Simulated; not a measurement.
Theory: DFT PBE, scalar-relativistic, plane waves, PAW. Settings: cutoff 420 eV, Γ-centred meshes spaced at most about 0.3 Å⁻¹, and about 0.25 Å⁻¹ or finer for metals (2π included), Gaussian smearing. No spin polarisation in the final relaxations.

Temperature and zero-point effects are left out.

Two relaxed structures of Zn4SiN:

A.

```yaml
crystal:
  lattice:
    - [4.20534, 0.00000, 0.00000]
    - [-2.10267, 3.64193, 0.00000]
    - [0.00000, 0.00000, 8.36668]
  atoms:
    - { symbol: Zn, position: [0.33333, 0.66667, 0.00000] }
    - { symbol: Zn, position: [0.66667, 0.33333, 0.00000] }
    - { symbol: Zn, position: [0.00000, 0.00000, 0.23191] }
    - { symbol: Zn, position: [0.00000, 0.00000, 0.76809] }
    - { symbol: Si, position: [0.00000, 0.00000, 0.50000] }
    - { symbol: N, position: [0.00000, 0.00000, 0.00000] }
```

B.

```yaml
crystal:
  lattice:
    - [4.39878, 0.00000, 0.00000]
    - [-2.19939, 3.80945, 0.00000]
    - [0.00000, 0.00000, 5.17982]
  atoms:
    - { symbol: Zn, position: [0.33333, 0.66667, 0.75372] }
    - { symbol: Zn, position: [0.33333, 0.66667, 0.24628] }
    - { symbol: Zn, position: [0.66667, 0.33333, 0.75372] }
    - { symbol: Zn, position: [0.66667, 0.33333, 0.24628] }
    - { symbol: Si, position: [0.00000, 0.00000, 0.50000] }
    - { symbol: N, position: [0.00000, 0.00000, 0.00000] }
```

Question: Which form is favoured at zero pressure, and by what margin per atom?

Answer: B is lower, by 50 meV/atom. A has space group P6/mmm (No. 191), 21.4 Å³/atom and no gap on its mesh; B has space group P6/mmm (No. 191), 14.5 Å³/atom and no gap. Counting Si or Zn atoms around N (for each partner element, those within 1.25 times its shortest distance or 1.15 times the sum of covalent radii, where it is the nearest in units of that sum or under 1.3; the shortest distance is added where it is long for a bond), A has N 2 and B has N 2 from 2.6 Å. The denser one is the lower, and pressure would at first widen the difference. Even the lower one lies +0.85 eV/atom against the reference forms of the elements (uncorrected), so neither is stable at this level. In A, Zn on a site of symmetry -6m2 has 3 N at 2.43 Å, 3 Zn at 2.43 Å and 6 Zn at 3.11 Å; Si has 2 Zn at 2.24 Å; N has 2 Zn at 1.94 Å and 6 Zn at 2.43 Å; 1 more site not described. In B, around Zn lie 5 Zn at 2.54–2.63 Å, 3 N at 2.84 Å and 3 Si at 2.86 Å; around Si lie 2 N at 2.59 Å and 12 Zn at 2.86 Å; N has 2 Si at 2.59 Å and 12 Zn at 2.84 Å (long contacts). Both come from invented guesses. A third cell relaxed alike, in P4/mmm, lies 0.47 eV/atom below the lower of the two.

Cells relaxed within their symmetry can be saddle points.

B's advantage over A is a preference between two poorly bonded arrangements, not a sign of a good structure. A keeps two short Zn–N contacts of 1.94 Å, typical of a real polar covalent bond, but in an open framework. B gives these up: its nitrogen sits in an oversized cage, with Zn at 2.84 Å and Si at 2.59 Å, both far beyond bonding length. What B gains is dense packing with many Zn–Zn and Zn–Si contacts, so metallic cohesion probably outweighs the lost Zn–N bonding.

Neither cell forms a normal Si–N bond, the strongest heteronuclear link available here. That, together with the very strong bond in molecular nitrogen, probably explains much of the energy cost relative to the elements. The missing gap says little about bonding, since an odd electron count per cell forces a metal when spin is not polarised. The much lower P4/mmm cell rules out B as the ground state, yet it too remains above the elements. Silicon nitride plus zinc metal, with some elemental silicon left over, would be the more natural outcome at this composition.

Time and hardware: 3 of the runs behind this (PBE cell relaxation; inputs of 6 atoms) took 49 to 89 s of wall time each, on one thread of Intel Xeon 6975P-C (Granite Rapids). Launch command: `dft run input.yaml --threads 1 --pin off --max-ram 2560MiB --backend cpu --events-out ev --progress --plain --runs-dir out`. The hosts were shared, so the times are rough. The program was a development build.
